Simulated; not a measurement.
# K3AuO: one atom moved over a plane

Method: DFT PBEsol, scalar-relativistic, plane waves, PAW.

## Step 1: The system as given

The structure is cubic, space group Pm-3m (No. 221). Conventional cell: a = 5.240 Å, b = 5.240 Å, c = 5.240 Å, α = 90.00°, β = 90.00°, γ = 90.00°. K (site symmetry 4/mmm) has 2 O at 2.62 Å as nearest neighbours. Au (site symmetry m-3m) has 12 K at 3.71 Å as nearest neighbours. O (site symmetry m-3m) has 6 K at 2.62 Å as nearest neighbours.

Coordinates:

```xyz
5
Lattice="5.2400 0.0000 0.0000 0.0000 5.2400 0.0000 0.0000 0.0000 5.2400" Properties=species:S:1:pos:R:3 pbc="T T T"
K     2.6200    2.6200    0.0000
K     0.0000    2.6200    2.6200
K     2.6200    0.0000    2.6200
Au    0.0000    0.0000    0.0000
O     2.6200    2.6200    2.6200
```

Source of the structure: the Crystallography Open Database.

## Step 2: Quick check of gap, pressure and forces

input.yaml

```yaml
crystal:
  lattice:
    - [5.24, 0.0, 0.0]
    - [0.0, 5.24, 0.0]
    - [0.0, 0.0, 5.24]
  atoms:
    - { symbol: K, position: [0.5, 0.5, 0.0] }
    - { symbol: K, position: [0.0, 0.5, 0.5] }
    - { symbol: K, position: [0.5, 0.0, 0.5] }
    - { symbol: Au, position: [0.0, 0.0, 0.0] }
    - { symbol: O, position: [0.5, 0.5, 0.5] }
basis:
  ecutwfc: 420
kpoints:
  mp_grid: { grid: [4, 4, 4] }
hamiltonian:
  xc: pbesol
scf:
  occupations: { method: gaussian, width: 0.1 }
output:
  forces: true
  stress: true
  eigenvalues: true
```

Run with:

```sh
> dft run input.yaml --threads 1 --pin off --max-ram 1228MiB --backend cpu --events-out ev --progress --plain --runs-dir out
```

**Question.** How long does this run take on 1 thread of an Arm CPU, shared host, and how much memory does it need?

About 3.6 s, with a peak of 0.37 GiB.
